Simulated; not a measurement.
## A plane-wave run on ZrIr

input.yaml

```yaml
crystal:
  lattice:
    - [3.289193, 0.0, 0.0]
    - [0.0, 3.289193, 0.0]
    - [0.0, 0.0, 3.289193]
  atoms:
    - { symbol: Zr, position: [0.5, 0.5, 0.5] }
    - { symbol: Ir, position: [0.0, 0.0, 0.0] }
  symmetry: { tolerance: 0.0003 }
kpoints:
  mp_grid: { grid: [10, 10, 10], shift: [0, 0, 0] }
  band_path:
    path:
      - [0.0, 0.0, 0.0]
      - [0.0, 0.5, 0.0]
      - [0.5, 0.5, 0.0]
      - [0.0, 0.0, 0.0]
      - [0.5, 0.5, 0.5]
      - [0.0, 0.5, 0.0]
      - [0.5, 0.5, 0.5]
      - [0.5, 0.5, 0.0]
    npoints: 20
magnetization:
  spin_polarized: false
scf:
  occupations: { method: fermi_dirac, width: 0.0245 }
  lower_state_search: "off"
  max_iter: 200
hamiltonian:
  pseudopotentials: { kind: paw }
  xc: pbe
basis:
  ecutwfc: 420
  fft_grid_basis: typed
output:
  forces: true
  stress: true
  eigenvalues: true
  bader: true
  populations: true
  elf: true
  write_potential: true
  volumetric_format: npy
  dos:
    e_range: [-12, 8]
    de: 0.05
    projected: { site_lists: { Ir: [Ir], Zr: [Zr] } }
  write_density: true
checkpoint:
  read: saved_state
```

Run as

```sh
dft run input.yaml --threads 1 --pin off --max-ram 2560MiB --backend cpu --events-out ev --progress --plain --runs-dir out
```

The run starts from an earlier solution of this cell. 

Output (shortened):

```
Free energy (F): -16120.7127 eV
Harris-Foulkes:  -16120.7127 eV  (|F-HF|=1.27e-11)
Internal energy: -16120.7074 eV  (E = F + TS)
E sigma→0 (E₀):  -16120.7100 eV
Entropy (-TS):   -0.0053 eV (-2.646 meV/atom)
Fermi energy:    19.7478 eV
--- Per-component energies (eV) ---
  E_band       = -215.3377
  E_kinetic    = 957.5565
  E_local      = -1914.3200  (includes V_loc(G=0)·N_el)
  E_nonlocal   = 152.8784
  E_hartree    = 696.7458
  E_xc         = -430.6216
  E_vxc        = -492.2828  (∫ρ·V_xc dr)
  E_paw        = -12177.5370  (= ΣΔE_a)
  E_vpaw       = -312.6612  (= ΣTr[D̂ρ^β])
  E_aug_tail   = 0.0000  (compensation charges beyond the density's cutoff)
  E_ewald      = -3405.4098
  E_smearing   = -0.0053  (= −TS)
--- Stress (GPa, compression-positive) ---
        2.8239       0.0000       0.0000
        0.0000       2.8239       0.0000
        0.0000       0.0000       2.8239
  P = ⅓ Tr σ = 2.8239 GPa (28.239 kbar)
--- Löwdin populations: 2 sites ---
  site symbol       q [e]
     0     Zr     11.8665
     1     Ir     16.8946
  spilling = 0.0082 (of n_electrons = 29.0000)
--- Bader charges: 2 sites ---
  site symbol  charge [e]  shift [e]
     0     Zr      1.5885     0.0005
     1     Ir     -1.5885     0.0005
```

Origin: a known structure type with other elements, at an estimated volume, so it need not be a known compound.

The run behind this (2 atoms in its input) took 12 s of wall time on one thread (processor not recorded). The program was a development build.
